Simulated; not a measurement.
Single point with r2SCAN, no spin polarisation. Cutoff 500 eV, PAW datasets, 7×7×7 Γ-centred k mesh, gaussian filling (width 0.2124 eV).

Computed maps in the lattice plane spanned by b (left to right, 5.83 Å, 18 points from zero) and c (bottom to top, 5.83 Å, 18 points from zero), 60° apart, at height 0.247 along a. The fields are smooth PAW ones with compensation charges, not the true ones near nuclei.

Valence density. Digits on a logarithmic scale: 0 up to 0.03 e/Å³, each further digit a factor of 1.6, 9 from 1.3 e/Å³ up:
```
467875422356654323
468997532357886422
369999753358999743
358999974358999964
446999985446999985
445799986445799986
444567875444568876
444445555444445555
344444444444443333
355654444455654322
457886544457887532
468999754458999754
568999964457999975
668999985446999997
887899986445799998
899788875444568987
799866655444445666
578865443344443344
```

Q: The cell is Ni₂GeO₄. Which atoms lie within 0.2 Å of this plane, and where (fractions of b and c)?

A: O at (0.25, 0.25), O at (0.75, 0.75), O at (0.25, 0.76), O at (0.76, 0.25). The whole cell:
```
Ge Ni O
1.0
     0.00000    4.12593    4.12593
     4.12593    0.00000    4.12593
     4.12593    4.12593    0.00000
Ge Ni O
2 4 8
Cartesian
  1.0315 1.0315 1.0315
  7.2204 7.2204 7.2204
  4.1259 4.1259 4.1259
  4.1259 2.0630 2.0630
  2.0630 2.0630 4.1259
  2.0630 4.1259 2.0630
  2.0349 2.0349 2.0349
  6.2170 4.0979 4.0979
  4.1540 4.1540 2.0349
  4.0979 6.2170 4.0979
  2.0349 4.1540 4.1540
  6.2170 6.2170 6.2170
  4.1540 2.0349 4.1540
  4.0979 4.0979 6.2170
```

Origin: a known structure type with other elements, at an estimated volume, so it need not be a known compound. Caveats: no spin polarisation, so a magnetic state may lie lower; atoms or cell far from equilibrium; wide smearing.

The run behind this (14 atoms in its input) took 1.9 min (wall time) on one thread (processor not recorded). The program was a development build.
